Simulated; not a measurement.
All numbers below come from DFT PBE, scalar-relativistic, plane waves, PAW. All cells share a 420 eV cutoff and Γ-centred k meshes spaced about 0.3 Å⁻¹ or finer (0.25 for metals, 2π included). No spin polarisation.

Temperature and zero-point effects are left out.

Two relaxed structures of BaPt4I:

A. Space group F-43m (No. 216), cubic, a = 7.968 Å. Around Ba lie 12 Pt at 3.30 Å and 4 I at 3.45 Å; around Pt lie 6 Pt at 2.81–2.82 Å, 3 Ba at 3.30 Å and 3 I at 3.30 Å; around I lie 12 Pt at 3.30 Å and 4 Ba at 3.45 Å.

B. Space group P-6m2 (No. 187), hexagonal, a = 5.974 Å, c = 4.287 Å. Ba has 3 I at 3.45 Å, 3 Pt at 3.45 Å, 12 Pt at 3.68 Å and 2 Ba at 4.29 Å; around Pt on a site of symmetry -6m2 lie 6 Pt at 2.70 Å, 3 Ba at 3.45 Å and 3 I at 3.45 Å; Pt on a site of symmetry mm2 has 4 Pt at 2.70–2.84 Å, 2 I at 2.80 Å, 2 Pt at 3.13 Å and 4 Ba at 3.68 Å; around I lie 6 Pt at 2.80 Å, 3 Ba at 3.45 Å and 3 Pt at 3.45 Å.

Task: Which is lower in energy, and by how much?

Result: B is lower, by 130 meV/atom. A has space group F-43m (No. 216), 21.1 Å³/atom and no gap on its mesh; B has space group P-6m2 (No. 187), 22.1 Å³/atom and no gap. Counting Ba or Pt atoms around I (for each partner element, those within 1.25 times its shortest distance or 1.15 times the sum of covalent radii, where it is the nearest in units of that sum or under 1.3; a plus sign parts groups by distance over the sum of covalent radii), A has I 4+12 and B has I 9+3. The lower one is the more open, so pressure narrows the difference. Both come from trial cells of a structure search.

Spin–orbit coupling, which can matter for I and Pt, is left out. A magnetic state wasn't ruled out in cells without spin, among them F-43m, P-6m2. Cells relaxed within their symmetry can be saddle points.

Wall times, where recorded: PBE cell relaxation (2 runs, 6 atoms), 93 s to 2.3 min each on one thread; PBE phonon run, 5 min on 3 threads. They ran on Arm Neoverse V2. Launch command of the longest: `dft run input.yaml --threads 3 --pin off --max-ram 7680MiB --backend cpu --events-out ev --progress --plain --runs-dir out`. The times give a sense of scale, and aren't a controlled comparison. The hosts were shared with other jobs. The program was a development build.
